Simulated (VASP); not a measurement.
# SiS: screened Coulomb integrals of an active space by constrained RPA, by functional

SiS, molecule in box, 2 atoms in the cell.

| Functional | Screened Coulomb integral, mean over all pairs of target states (eV) | Bare Coulomb integral, mean over all pairs (eV) |
|---|---|---|
| PBE | 6.91 | 8.34 |
| LDA | 6.92 | 8.35 |
| r2SCAN | 7.10 | 8.44 |
| PBE0 | 7.04 | 8.22 |

Limits: bands 6 and 7 have equal energies, and equal levels are mixed arbitrarily, so single integrals with them aren't fixed.

## Input of the first row

INCAR.step1:
```
ENCUT = 350
PREC = Accurate
ISMEAR = -1
SIGMA = 0.02
LASPH = T
EDIFF = 1E-7
GGA = PE
ALGO = Normal
NELM = 150
LWAVE = T
LCHARG = F
```

INCAR.step2, as INCAR.step1 but for:
```
- NELM = 150
+ NELM = 40
+ NELMIN = 12
+ NBANDS = 271
+ LOPTICS = T
```

INCAR.step3:
```
ENCUT = 350
PREC = Accurate
ISMEAR = -1
SIGMA = 0.02
LASPH = T
GGA = PE
ALGO = CRPA
NBANDS = 272
ENCUTGW = 80
PRECFOCK = Fast
LOCALIZED_BASIS = BLOCH
LWAVE = F
LCHARG = F
NCRPA_BANDS = 5 6 7
NTARGET_STATES = 5 6 7
```

KPOINTS:
```
k-points
0
Gamma
  1 1 1
```

POSCAR:
```
SiS
1.0
    9.0000000000      0.0000000000      0.0000000000
    0.0000000000      9.0000000000      0.0000000000
    0.0000000000      0.0000000000     10.9300000000
Si S
1 1
Direct
    0.5000000000      0.5000000000      0.4117419500
    0.5000000000      0.5000000000      0.5882580500
```

Commands (each step's output is kept before the next begins):
```
cat potpaw_PBE.64/Si_GW/POTCAR potpaw_PBE.64/S_GW/POTCAR > POTCAR
cp INCAR.step1 INCAR
mpirun -np 8 vasp_std > vasp.out
cp INCAR.step2 INCAR
mpirun -np 8 vasp_std > vasp.out
cp INCAR.step3 INCAR
mpirun -np 8 vasp_std > vasp.out
```

Changes of the last row against the first:
```
(all steps)
+ LHFCALC = True
+ AEXX = 0.25
```

VASP 6.6.1 took 24 s on 8 cores (Intel Xeon Platinum 8488C (Sapphire Rapids)), a shared host.
